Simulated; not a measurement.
These are results of DFT PBE, scalar-relativistic, plane waves, PAW, and for the lanthanide a 4f-in-core norm-conserving potential, in the program, not measurements. Settings: cutoff 690 eV, Γ-centred meshes spaced at most about 0.3 Å⁻¹, and about 0.25 Å⁻¹ or finer for metals (2π included), Gaussian smearing. No spin polarisation.

All energies are static (0 K, no zero-point motion).

Question: Order these relaxed structures of Ho₂O by energy, lowest first, with the energy over the lowest of them.
A.

Space group P4/mmm (No. 123). a = 3.508 Å, b = 3.508 Å, c = 4.633 Å, α = 90.00°, β = 90.00°, γ = 90.00°
```
atom  site  symmetry       x       y       z
  Ho    1c     4/mmm  0.5000  0.5000  0.0000
  Ho    1b     4/mmm  0.0000  0.0000  0.5000
   O    1a     4/mmm  0.0000  0.0000  0.0000
```

B.

Space group P6_3/mmc (No. 194). a = 3.745 Å, b = 3.745 Å, c = 11.123 Å, α = 90.00°, β = 90.00°, γ = 120.00°
| atom | site | symmetry | x | y | z |
| --- | --- | --- | --- | --- | --- |
| Ho | 2d | -6m2 | 0.6667 | 0.3333 | 0.2500 |
| Ho | 2a | -3m. | 0.0000 | 0.0000 | 0.0000 |
| O | 2b | -6m2 | 0.0000 | 0.0000 | 0.2500 |

Answer: B (0 meV/atom), A (19 meV/atom). Counting O atoms around Ho (those within 1.25 times the shortest such distance or 1.15 times the sum of covalent radii, 1.27 where that leaves under three; a slash parts the counts of unlike sites): B has Ho 2/3; A has Ho 2/4. Both come from invented guesses. The lowest form computed isn't among them: it has space group P4_2/nmc (No. 137), 24.0 Å³/atom and lies 76 meV/atom below the best shown.

The k mesh leaves some 4 meV/atom of noise in the energy of each metallic cell. Cells relaxed within their symmetry can be saddle points. Some types were kept out of the candidates beforehand, so the set may lack a known form.

The lanthanide is trivalent by construction, without f bands, f moments or other valences.
